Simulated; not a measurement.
Method: DFT PBE, scalar-relativistic, plane waves, PAW. Settings: cutoff 420 eV, Γ-centred meshes spaced at most about 0.3 Å⁻¹, and about 0.25 Å⁻¹ or finer for metals (2π included), Gaussian smearing. No spin polarisation in the final relaxations.

All energies are static (0 K, no zero-point motion).

Two relaxed structures of Sc₂SiS:

A.

```xyz
8
Lattice="4.0527 0.0000 0.0000 -2.0263 3.5097 0.0000 0.0000 0.0000 15.4167" Properties=species:S:1:pos:R:3 pbc="T T T"
Sc    0.0000    0.0000    2.3462
Sc    0.0000    0.0000   10.0546
Sc    0.0000    0.0000    5.3621
Sc    0.0000    0.0000   13.0704
Si    2.0263    1.1699   11.5625
Si    0.0000    2.3398    3.8542
S     0.0000    0.0000    0.0000
S     0.0000    0.0000    7.7083
```

B.

```xyz
4
Lattice="3.7097 0.0000 0.0000 0.0000 3.7097 0.0000 0.0000 0.0000 6.4527" Properties=species:S:1:pos:R:3 pbc="T T T"
Sc    0.0000    0.0000    3.2263
Sc    0.0000    0.0000    0.0000
Si    1.8548    1.8548    0.0000
S     1.8548    1.8548    3.2263
```

Problem. Which would you expect to be lower, and how large is the difference?

Solution. A is lower, by 132 meV/atom. A has space group P6_3/mmc (No. 194), 27.4 Å³/atom and a gap of 0.23 eV on its mesh; B has space group P4/mmm (No. 123), 22.2 Å³/atom and no gap. Counting S or Si atoms around Sc (for each partner element, those within 1.25 times its shortest distance or 1.15 times the sum of covalent radii, where it is the nearest in units of that sum or under 1.3; a plus sign parts groups by distance over the sum of covalent radii), A has Sc 1+3 and B has Sc 4. The lower one is the more open, so pressure narrows the difference. In A, Sc is surrounded by 1 S at 2.35 Å, 3 Si at 2.78 Å and 1 Sc at 3.02 Å; Si has 6 Sc at 2.78 Å; S is surrounded by 2 Sc at 2.35 Å. In B, around Sc on its first site lie 4 S at 2.62 Å; around Si lie 4 Sc at 2.62 Å; S has 4 Sc at 2.62 Å; 1 more site not described. Both come from invented guesses. A third cell relaxed alike, in P6_3/mmc, lies 0.63 eV/atom below the lower of the two.

Kohn–Sham gaps at this level usually fall short of measured ones. A magnetic state wasn't ruled out in cells without spin, among them P4/mmm. Cells relaxed within their symmetry can be saddle points.

Timing: 3 of the runs behind this (PBE cell relaxation; inputs of 4 to 8 atoms) needed 2.5 to 4.5 min of wall time each, on one thread of AMD EPYC (Zen 3). Launch command: `dft run input.yaml --threads 1 --pin off --max-ram 2560MiB --backend cpu --events-out ev --progress --plain --runs-dir out`. The hosts were shared, so the times are rough. The program was a development build.
